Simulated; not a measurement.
## ZrO2 at a changed volume: ⁹¹Zr NMR of the central transition

Cell: a diffraction structure from the COD, relaxed with PBE at fixed cell and then changed (volume scaled by 1.06, ions relaxed).

```cif
data_ZrO2
_symmetry_space_group_name_H-M 'P4_2/nmc:1'
_symmetry_Int_Tables_number 137
_cell_length_a 3.6666
_cell_length_b 3.6666
_cell_length_c 5.2785
_cell_angle_alpha 90.000
_cell_angle_beta 90.000
_cell_angle_gamma 90.000
loop_
_atom_site_label
_atom_site_type_symbol
_atom_site_symmetry_multiplicity
_atom_site_Wyckoff_symbol
_atom_site_fract_x
_atom_site_fract_y
_atom_site_fract_z
Zr Zr 2 a 0.0000 0.0000 0.0000
O O 4 d 0.0000 0.5000 0.1895
```

One atom of each set is listed.

Level of theory: DFT, PBE, plane waves and PAW, scalar-relativistic, 420 eV cutoff, Γ-centred 8×8×6 k-points, Fermi–Dirac smearing 0.02 eV.

⁹¹Zr has I = 5/2 and Q = -176.0 mb (Pyykkö 2018); at 35.2 T its Larmor frequency is ν₀ = 139.9 MHz. Only the quadrupole interaction is simulated: positions count from each site's isotropic chemical shift, and shift anisotropy, dipolar and J coupling are left out.

Simulated pattern of one Zr site (static powder, Gaussian broadening 10 kHz):

(offset (kHz), height): (-170.5, 0), (-161.7, 25), (-152.9, 100), (-144.1, 74), (-135.3, 53), (-126.5, 44), (-117.7, 39), (-108.9, 35), (-100.0, 33), (-91.2, 31), (-82.4, 30), (-73.6, 29), (-64.8, 28), (-56.0, 27), (-47.2, 27), (-38.4, 27), (-29.6, 26), (-20.8, 26), (-12.0, 26), (-3.2, 25), (5.6, 21), (14.4, 21), (23.2, 22), (32.0, 23), (40.8, 25), (49.6, 27), (58.4, 31), (67.3, 37), (76.1, 52), (84.9, 71), (93.7, 18), (102.5, 0)

Task: Which |C_Q| and η does the pattern imply?

Result: The pattern spans 243 kHz before broadening and its centre of gravity is at -46.6 kHz, which fixes P_Q; the places of the horns and steps fix η. That gives P_Q = 33.0 MHz, |C_Q| = 33.0 MHz and η = 0.00. The sign of C_Q can't be read from the pattern.

An axis of threefold or higher order runs through Zr, so V_zz lies along it and η is zero.

Without spin–orbit coupling (the program notes it for Zr) the gradients can shift by some per cent, and by up to a factor of two, as the program warns.

The relaxation (4 steps) took 13 s of wall time (13 s of CPU time) and 0.51 GiB at its peak, on 1 thread of Intel Xeon 6975P-C (Granite Rapids) (x86_64; 16 cores open to the job, memory cap 3.0 GiB, no GPU), a shared host with a load of 0.6 a core.
